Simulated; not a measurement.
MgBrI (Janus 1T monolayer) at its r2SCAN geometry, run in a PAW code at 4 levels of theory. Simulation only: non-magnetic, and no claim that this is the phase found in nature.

The PBE+SOC input:
```yaml
crystal:
  lattice:
    - [4.0377286622, 0.0, 0.0]
    - [-2.0188643311, 3.496775595, 0.0]
    - [0.0, 0.0, 30.1467691984]
  atoms:
    - { symbol: Mg, position: [0.0, 0.0, 0.3017398248] }
    - { symbol: Br, position: [0.3333333333, 0.6666666667, 0.3491880061] }
    - { symbol: I, position: [0.6666666667, 0.3333333333, 0.2446905294] }
  periodic: [true, true, false]
kpoints:
  mp_grid: { grid: [12, 12, 1] }
  band_path:
    path: [[0.0, 0.0, 0.0], [0.5, 0.0, 0.0], [0.3333333333, 0.3333333333, 0.0]]
    npoints: 1
hamiltonian:
  xc: pbe
scf:
  occupations: { method: fixed }
  n_extra_bands: 8
magnetization:
  noncollinear: true
  spin_orbit: true
output:
  forces: true
  stress: true
  eigenvalues: true
```

Main results, then, where recorded, the levels near the gap in eV from the Fermi energy (columns number the bands from 0), one row a point of the path (Γ, M, K):
```
Crystal: 3 atoms, lattice volume = 425.643 Å³
Symmetry: 6 space group operations + 6 with time reversal
Magnetic group: BNS 156.50 (UNI 1280)
```
```
Basis set: ecut = 420 eV, 8357 PW (Γ)
k-points: 19 of 144 (time reversal used)
SCF 1 converged in 9 iterations: F = -12227.120070 eV  dr2 = 1.20e-8
Free energy (F): -12227.120070 eV
Fermi energy:    -5.901074 eV
--- Forces (eV/Å), atoms counted from 1 ---
  atom   1  Mg      0.00000      0.00000      0.00699
  atom   2  Br      0.00000      0.00000      0.09417
  atom   3  I       0.00000      0.00000    -0.10115
--- 2D stress c σ (N/m, compression-positive) ---
        0.366102       0.000000       0.000000
        0.000000       0.366102       0.000000
        0.000000       0.000000       0.000000
  P = ½ c Tr σ = 0.3661 N/m
```
```tsv
band_28	band_29	band_30	band_31	band_32	band_33	band_34	band_35	band_36	band_37	band_38	band_39
-1.630	-1.630	-0.603	-0.603	0.000	0.000	3.234	3.234	4.671	4.671	5.510	5.510
-2.213	-2.213	-1.566	-1.566	-0.893	-0.893	3.465	3.465	5.140	5.140	5.575	5.575
-2.837	-2.537	-1.917	-1.599	-1.307	-1.296	4.309	4.365	6.037	6.079	6.580	6.617
```

PBE+SOC gives a direct gap of 3.23 eV at Γ.

Question: Another run on the same cell gave
```
Basis set: ecut = 500 eV, 10927 PW (Γ)
k-points: 19 of 144 (time reversal used)
SCF 1 converged in 7 iterations: F = -12251.595675 eV  dr2 = 5.42e-8
Free energy (F): -12251.595675 eV
Fermi energy:    -6.579848 eV
--- Forces (eV/Å), atoms counted from 1 ---
  atom   1  Mg      0.00000      0.00000      0.00018
  atom   2  Br      0.00000      0.00000    -0.00356
  atom   3  I       0.00000      0.00000      0.00358
--- 2D stress c σ (N/m, compression-positive) ---
       -0.054291       0.000000       0.000000
        0.000000      -0.054291       0.000000
        0.000000       0.000000       0.000000
  P = ½ c Tr σ = -0.0543 N/m
```
```tsv
band_14	band_15	band_16	band_17	band_18	band_19
-1.176	0.000	0.000	4.350	5.801	6.572
-1.988	-1.120	-0.710	4.466	6.168	6.533
-2.362	-1.450	-1.051	5.371	7.085	7.670
```
Which level of theory gave it?

Answer: It is r2SCAN, on 12×12×1; the blocks that differ from the first input, but for the band path:
```yaml
hamiltonian:
  xc: r2scan
scf:
  occupations: { method: fixed }
  n_extra_bands: 4
```
(magnetization left out)
The r2SCAN gap is direct at Γ: 4.35 eV. At this geometry r2SCAN finds -0.05 N/m, compression counted positive: its own equilibrium area is smaller.

Question: Another run on the same cell gave
```
Basis set: ecut = 420 eV, 8357 PW (Γ)
k-points: 7 of 36 (time reversal used)
SCF 1 stopped early in 3 iterations: F = -12223.680155 eV  dr2 = 4.99e-4
SCF 2 stopped early in 7 iterations: F = -12230.773588 eV  dr2 = 4.39e-7
hybrid outer 1: dexx = +4.820e-3 eV, tail = 4.03e-5 eV
SCF 3 converged in 5 iterations: F = -12230.773738 eV  dr2 = 8.96e-10
hybrid outer 2: dexx = +2.797e-7 eV, tail = 2.25e-8 eV, Δε = 2.99e-3 eV, ΔF = 8.31e-3 eV/Å
SCF 4 converged in 2 iterations: F = -12230.773739 eV  dr2 = 1.27e-10
hybrid outer 3: dexx = +2.179e-10 eV, tail = 3.10e-10 eV, Δε = 3.88e-5 eV, ΔF = 1.53e-4 eV/Å
Free energy (F): -12230.773739 eV
Fermi energy:    -6.921572 eV
--- Forces (eV/Å), atoms counted from 1 ---
  atom   1  Mg      0.00000      0.00000    -0.00800
  atom   2  Br      0.00000      0.00000    -0.04095
  atom   3  I       0.00000      0.00000      0.04895
--- 2D stress c σ (N/m, compression-positive) ---
       -0.168277       0.000000       0.000000
        0.000000      -0.168277       0.000000
        0.000000       0.000000       0.000000
  P = ½ c Tr σ = -0.1683 N/m
```
```tsv
band_14	band_15	band_16	band_17	band_18	band_19
-1.250	0.000	0.000	4.595	6.026	6.664
-2.138	-1.178	-0.749	4.808	6.491	6.898
-2.521	-1.552	-1.100	5.747	7.448	8.020
```
Which level of theory gave it?

Answer: It is HSE06, judged by the exchange loop and the size of the gap (a near hybrid could fit too), on 6×6×1; the blocks that differ from the first input, but for the band path:
```yaml
kpoints:
  mp_grid: { grid: [6, 6, 1] }
hamiltonian:
  xc: hse06
scf:
  occupations: { method: fixed }
  n_extra_bands: 4
```
(magnetization left out)
HSE06 gives a direct gap of 4.60 eV at Γ. The mean stress, -0.2 N/m, is small, and the program warns that its thresholds are loose for a hybrid's stress.

Question: In the first input these blocks are replaced (the band path and keys that only write files left aside):
```yaml
kpoints:
  mp_grid: { grid: [6, 6, 1] }
hamiltonian:
  xc: pbe0
scf:
  occupations: { method: fixed }
  n_extra_bands: 4
```
(magnetization left out)
What comes out?

Answer:
```
Basis set: ecut = 420 eV, 8357 PW (Γ)
k-points: 7 of 36 (time reversal used)
SCF 1 stopped early in 3 iterations: F = -12223.680387 eV  dr2 = 4.56e-4
Exchange kernel: α = 0.2500, full range, Wigner–Seitz truncation, v(0) = 21051.5039 eV·Å³, q-mesh 6×6×1
SCF 2 stopped early in 7 iterations: F = -12229.959029 eV  dr2 = 6.94e-7
hybrid outer 1: dexx = +7.162e-3 eV, tail = 5.94e-5 eV
SCF 3 converged in 6 iterations: F = -12229.959270 eV  dr2 = 1.21e-9
hybrid outer 2: dexx = +6.101e-7 eV, tail = 3.72e-8 eV, Δε = 3.47e-3 eV, ΔF = 8.43e-3 eV/Å
SCF 4 converged in 2 iterations: F = -12229.959271 eV  dr2 = 1.15e-10
hybrid outer 3: dexx = +2.780e-10 eV, tail = 2.62e-10 eV, Δε = 9.56e-5 eV, ΔF = 2.00e-4 eV/Å
Free energy (F): -12229.959271 eV
Fermi energy:    -7.284123 eV
--- Forces (eV/Å), atoms counted from 1 ---
  atom   1  Mg      0.00000      0.00000    -0.00653
  atom   2  Br      0.00000      0.00000    -0.03751
  atom   3  I       0.00000      0.00000      0.04408
--- 2D stress c σ (N/m, compression-positive) ---
       -0.165521       0.000000       0.000000
        0.000000      -0.165521       0.000000
        0.000000       0.000000       0.000000
  P = ½ c Tr σ = -0.1655 N/m
```
```tsv
band_14	band_15	band_16	band_17	band_18	band_19
-1.276	0.000	0.000	5.290	6.713	7.223
-2.172	-1.200	-0.760	5.525	7.197	7.611
-2.563	-1.580	-1.119	6.480	8.170	8.744
```
PBE0 gives a direct gap of 5.29 eV at Γ. The mean stress, -0.2 N/m, is small, and the program warns that its thresholds are loose for a hybrid's stress.

The hybrids run on coarser meshes, which limits their stresses and small splittings of levels.

Totals of different functionals, or with and without spin-orbit coupling, can't be compared.

Only the levels marked +SOC include spin-orbit coupling.

For some runs the program warns that the potential is rough where the density is thin, which bears on empty states near the vacuum.

Cost: 7 timed runs behind this (inputs of 3 atoms) took 16 s to 5.8 min of wall time each (median 43 s), on 4 threads of Arm Neoverse N1. Among them: PBE band structure, 16 s; r2SCAN single point, 29 s; r2SCAN relaxation, 43 s; PBE relaxation, 43 s; PBE0 single point, 5.4 min; HSE06 single point, 5.8 min. Launch command: `dft run input.yaml --threads 4 --pin off --max-ram 5529MiB --backend cpu --events-out ev --progress --plain --runs-dir out`. The times give a sense of scale, and aren't a controlled comparison. The hosts were shared with other jobs. The program was a development build.
